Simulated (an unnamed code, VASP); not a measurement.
# SnS: VASP beside the unnamed code

```
Sn S
1.0
     0.00000    2.90357    2.90357
     2.90357    0.00000    2.90357
     2.90357    2.90357    0.00000
Sn S
1 1
Direct
  0.00000 0.00000 0.00000
  0.50000 0.50000 0.50000
```

The cell was built by a generator and needn't be a form met in nature.

Alike in both runs: task single point; functional PBEsol; k mesh 6 × 6 × 6; no spin polarisation.

|  | VASP | unnamed code |
| --- | --- | --- |
| version | VASP 6.6.1 | unnamed code |
| potentials or method | VASP PAW PBE potentials, release 64 (Sn_d, S) | plane waves, PAW |
| plane-wave cutoff (eV) | 520 | 420 |
| occupations | gaussian, width 0.01 eV | fixed |
| valence electrons in the cell | 20 | 20 |

The unnamed code gave:

| Quantity | Value |
| --- | --- |
| gap on the k mesh at the Fermi level (eV) | 0.70 |
| pressure (GPa) | -2.4 |

Task: What did VASP give for the same quantities?

Result: gap on the k mesh at the Fermi level (eV): 0.69; pressure (GPa): -2.4.

Caveats: the PAW data sets were made with another functional, which shifts forces and pressure a little (VASP); spin-orbit coupling is left out, which moves the levels of the heavy elements. A k mesh can miss the band edges.

How long it took:

- unnamed code: 0.39 s of wall time on 4 threads of an Arm Neoverse V2, started by `dft run input.yaml --threads 4 --pin off --max-ram 3686MiB --backend cpu --events-out ev --progress --plain --runs-dir out`.

Each run was timed once on a host shared with other jobs, which can slow it. A time includes anything else that the run computed. The unnamed code was a development build.
